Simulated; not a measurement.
Input

```yaml
crystal:
  lattice:
    - [0.0, 2.5501173014, 2.5501173014]
    - [2.5501173014, 0.0, 2.5501173014]
    - [2.5501173014, 2.5501173014, 0.0]
  atoms:
    - { symbol: Ni, position: [0.125, 0.125, 0.125], spin: 0.839, spin_axis: [0, 0, 1] }
    - { symbol: Ni, position: [0.875, 0.875, 0.875], spin: 0.839, spin_axis: [0, 0, 1] }
hamiltonian:
  xc: pbe
  pseudopotentials:
    kind: paw_fr
    paw:
      Ni: "pseudopotentials/Ni.paw"
basis:
  ecutwfc: 420
  fft_grid_basis: typed
kpoints:
  mp_grid: { grid: [11, 11, 11], shift: [0, 0, 0] }
magnetization:
  noncollinear: true
  spin_orbit: true
scf:
  occupations: { method: fermi_dirac, width: 0.05 }
```

and its output:

```
Engine: dft, x86_64-unknown-linux-gnu
Pseudopotentials: kind: paw_fr
Pseudopotential: Ni, paw_fr, valence charge 18, recommended cutoff 420 eV (normal) 
Functional definition: PBE
  parameter kappa = 0.804
  parameter beta = 0.06672455060314922
  exchange = pbe_x(kappa = kappa, mu = beta*pi^2/3)
  correlation = pbe_c(beta = beta)
Crystal: 2 atoms, lattice volume = 33.167 Å³
Basis set: ecut = 420 eV, 645 PW (Γ)
Bands: 44, of which v1, the nominal top of the filled ones, is band 36 counted from 1 (35 counted from 0)
Symmetry: 8 space group operations + 8 with time reversal
Magnetic group: BNS 141.557 (UNI 1217), of the structure as read, at distance tolerance 3.2e-5 Å
k-points: 126 of 1331 (time reversal used)
Projection manifold: j_resolved (fully-relativistic pseudo-atomic orbitals)
Non-local potential: Ni, projectors of the file, l = 0: 3, l = 1: 4, l = 2: 6, l = 3: 2
PAW form: soft (Blöchl's): semilocal exchange-correlation on the pseudo side does not see the compensation charge
PAW one-centre angular grid: Ni, 590 points (default); XC on 64 Gauss nodes
Initial density: superposition of atomic densities (chi_scale 0.1, normalization cell)
Starting moments: Σ|m| = 1.678 μB on 2 of 2 sites
Initial wavefunctions: pseudopotential atomic-orbital guess
Functional: x = pbe(κ = 0.804, μ = 0.2195149727645171), c = pbe(β = 0.06672455060314922)
SCF iter   1: F=—  HF=-11678.211464 eV  |F-HF|=—  |Δ(HF+E_count)|=         —  Δρ=1.29e-1  dr2=4.02e0  dr2_m=2.09e-2  ethr=3.10e-3  |M|=1.31e0 ∫|m|=1.35e0 μB  |m|>n=0.0e0 m-floor=0.0e0 τ_xc=0.0e0 mc-row=0.0e0  β_m=0.30  ⟨swp⟩=8.6  Hψ=27922  notcnv=0  defer=24
spin=Noncollinear: Kerker preconditioning applied to the charge; magnetization (m_x, m_y, m_z) channels mix plain (no charge-response kernel on spin).
SCF iter   2: F=—  HF=-11677.801478 eV  |F-HF|=—  |Δ(HF+E_count)|=   4.10e-1  Δρ=2.68e-2  dr2=2.95e-1  dr2_m=3.07e-2  ethr=3.10e-3  |M|=1.51e0 ∫|m|=1.57e0 μB  |m|>n=0.0e0 m-floor=0.0e0 τ_xc=6.5e-5 mc-row=0.0e0  β_m=1.00  ⟨swp⟩=2.3  Hψ=9858  notcnv=0  defer=235
SCF iter   3: F=—  HF=-11677.735446 eV  |F-HF|=—  |Δ(HF+E_count)|=   6.60e-2  Δρ=2.49e-2  dr2=2.89e-1  dr2_m=1.53e-3  ethr=8.20e-4  |M|=1.48e0 ∫|m|=1.61e0 μB  |m|>n=0.0e0 m-floor=0.0e0 τ_xc=7.7e-5 mc-row=0.0e0  β_m=1.00  ⟨swp⟩=2.5  Hψ=7695  notcnv=0  defer=236
SCF iter   4: F=—  HF=-11677.626109 eV  |F-HF|=—  |Δ(HF+E_count)|=   1.09e-1  Δρ=2.01e-2  dr2=6.95e-2  dr2_m=1.62e-2  ethr=8.03e-4  |M|=1.59e0 ∫|m|=1.72e0 μB  |m|>n=0.0e0 m-floor=0.0e0 τ_xc=1.0e-4 mc-row=0.0e0  β_m=1.00  ⟨swp⟩=2.9  Hψ=8859  notcnv=0  defer=236
SCF iter   5: F=—  HF=-11677.640228 eV  |F-HF|=—  |Δ(HF+E_count)|=   1.41e-2  Δρ=1.61e-2  dr2=4.69e-2  dr2_m=6.76e-4  ethr=1.93e-4  |M|=1.60e0 ∫|m|=1.75e0 μB  |m|>n=0.0e0 m-floor=0.0e0 τ_xc=1.3e-4 mc-row=0.0e0  β_m=1.00  ⟨swp⟩=2.1  Hψ=6869  notcnv=0  defer=224
SCF iter   6: F=—  HF=-11677.650206 eV  |F-HF|=—  |Δ(HF+E_count)|=   9.98e-3  Δρ=4.40e-3  dr2=2.34e-3  dr2_m=1.55e-5  ethr=1.30e-4  |M|=1.60e0 ∫|m|=1.75e0 μB  |m|>n=0.0e0 m-floor=0.0e0 τ_xc=1.4e-4 mc-row=0.0e0  β_m=0.30  ⟨swp⟩=2.1  Hψ=8665  notcnv=0  defer=224
Mixer restart at iter 6: flushing history
spin-set hold released at iteration 6 (site moments contracting): the magnetisation degrees of freedom join the quasi-Newton model from the next iteration; the mixer history was flushed
SCF iter   7: F=—  HF=-11677.658422 eV  |F-HF|=—  |Δ(HF+E_count)|=   8.22e-3  Δρ=2.56e-3  dr2=8.67e-4  dr2_m=1.55e-4  ethr=6.51e-6  |M|=1.60e0 ∫|m|=1.76e0 μB  |m|>n=0.0e0 m-floor=0.0e0 τ_xc=1.4e-4 mc-row=0.0e0  β_m=0.65  ⟨swp⟩=2.0  Hψ=8492  notcnv=0  defer=217
SCF iter   8: F=—  HF=-11677.668683 eV  |F-HF|=—  |Δ(HF+E_count)|=   1.03e-2  Δρ=5.99e-3  dr2=7.17e-3  dr2_m=5.10e-5  ethr=2.41e-6  |M|=1.61e0 ∫|m|=1.78e0 μB  |m|>n=0.0e0 m-floor=0.0e0 τ_xc=1.5e-4 mc-row=0.0e0  β_m=0.55  ⟨swp⟩=2.0  Hψ=10373  notcnv=0  defer=217
SCF iter   9: F=—  HF=-11677.667465 eV  |F-HF|=—  |Δ(HF+E_count)|=   1.22e-3  Δρ=1.84e-3  dr2=7.06e-5  dr2_m=2.58e-4  ethr=2.41e-6  |M|=1.62e0 ∫|m|=1.79e0 μB  |m|>n=0.0e0 m-floor=0.0e0 τ_xc=1.5e-4 mc-row=0.0e0  β_m=0.75  ⟨swp⟩=2.1  Hψ=10875  notcnv=0  defer=206
SCF iter  10: F=—  HF=-11677.667621 eV  |F-HF|=—  |Δ(HF+E_count)|=   1.56e-4  Δρ=1.20e-3  dr2=2.39e-4  dr2_m=4.88e-5  ethr=1.96e-7  |M|=1.62e0 ∫|m|=1.80e0 μB  |m|>n=0.0e0 m-floor=0.0e0 τ_xc=1.6e-4 mc-row=0.0e0  β_m=0.87  ⟨swp⟩=2.0  Hψ=10191  notcnv=0  defer=206
SCF iter  11: F=—  HF=-11677.667612 eV  |F-HF|=—  |Δ(HF+E_count)|=   9.38e-6  Δρ=3.07e-4  dr2=1.76e-5  dr2_m=2.23e-7  ethr=1.96e-7  |M|=1.62e0 ∫|m|=1.80e0 μB  |m|>n=0.0e0 m-floor=0.0e0 τ_xc=1.6e-4 mc-row=0.0e0  β_m=0.82  ⟨swp⟩=2.0  Hψ=7941  notcnv=0  defer=206
SCF iter  12: F=—  HF=-11677.667609 eV  |F-HF|=—  |Δ(HF+E_count)|=   2.62e-6  Δρ=6.59e-5  dr2=1.03e-6  dr2_m=3.24e-8  ethr=4.88e-8  |M|=1.62e0 ∫|m|=1.80e0 μB  |m|>n=0.0e0 m-floor=0.0e0 τ_xc=1.6e-4 mc-row=0.0e0  β_m=0.91  ⟨swp⟩=2.0  Hψ=7753  notcnv=0  defer=206
iter 13 met the thresholds in force, and the SCF goes on: an eigenvalue changes by 0.83 meV, over its tolerance of 0.50 meV (output.eigenvalues, Limitations)
SCF iter  13: F=-11677.667609 eV  HF=-11677.667609 eV  |F-HF|=3.36e-9  |Δ(HF+E_count)|=   8.48e-8  Δρ=1.25e-5  dr2=7.09e-8  dr2_m=3.46e-10  ethr=2.78e-10  |M|=1.62e0 ∫|m|=1.80e0 μB  |m|>n=0.0e0 m-floor=0.0e0 τ_xc=1.6e-4 mc-row=0.0e0  β_m=0.96  ⟨swp⟩=2.0  Hψ=15982  notcnv=0
SCF iter  14: F=-11677.667609 eV  HF=-11677.667609 eV  |F-HF|=6.55e-10  |Δ(HF+E_count)|=   2.48e-8  Δρ=1.78e-6  dr2=1.13e-9  dr2_m=5.15e-11  ethr=1.97e-10  |M|=1.62e0 ∫|m|=1.80e0 μB  |m|>n=0.0e0 m-floor=0.0e0 τ_xc=1.6e-4 mc-row=0.0e0  ⟨swp⟩=1.0  Hψ=13584  notcnv=0
SCF 1 converged in 14 iterations: F = -11677.667609 eV  dr2 = 1.13e-9
SCF converged after 14 iterations
an eigenvalue changed by more than its tolerance at an iteration that met the thresholds in force, so the SCF went on 1 time: the last check found none over its tolerance
Magnetization: |M| = 1.6180 μB,  M = (-0.0000, -0.0000, +1.6180) μB
Absolute magnetization: 1.7979 μB (∫|m|, with the PAW one-centre terms)
  site 0: m = (-0.0000, -0.0000, +0.8425) μB, |m| = 0.8425 μB  (R = 0.91 Å)
  site 1: m = (-0.0000, +0.0000, +0.8425) μB, |m| = 0.8425 μB  (R = 0.91 Å)
Free energy (F): -11677.667609 eV
Harris-Foulkes:  -11677.667609 eV  (|F-HF|=6.55e-10)
Internal energy: -11677.638142 eV  (E = F + TS)
E sigma→0 (E₀):  -11677.652876 eV
Entropy (-TS):   -0.029467 eV (-14.734 meV/atom)
Fermi energy:    10.448323 eV
--- Per-component energies (eV) ---
  E_band       = -845.300867
  E_kinetic    = 562.605729
  E_local      = -8906.117298  (includes V_loc(G=0)·N_el)
  E_nonlocal   = 1277.159741
  E_hartree    = 3747.321508
  E_xc         = -165.975641
  E_vxc        = -213.704867  (∫ρ·V_xc dr)
  E_paw        = -3265.011822  (= ΣΔE_a)
  E_vpaw       = -1059.884632  (= ΣTr[D̂ρ^β])
  E_aug_tail   = 0.001243  (compensation charges beyond the density's cutoff)
  E_ewald      = -4927.621601
  E_smearing   = -0.029467  (= −TS)
  E_closure    = 0.000000  (closes the sum)
  Σ components = -11677.667609   (vs F -11677.667609, Δ=0.00e0)
```

Time and hardware: the run behind this (2 atoms in its input) took 1.7 min of wall time on one thread (processor not recorded). The program was a development build.
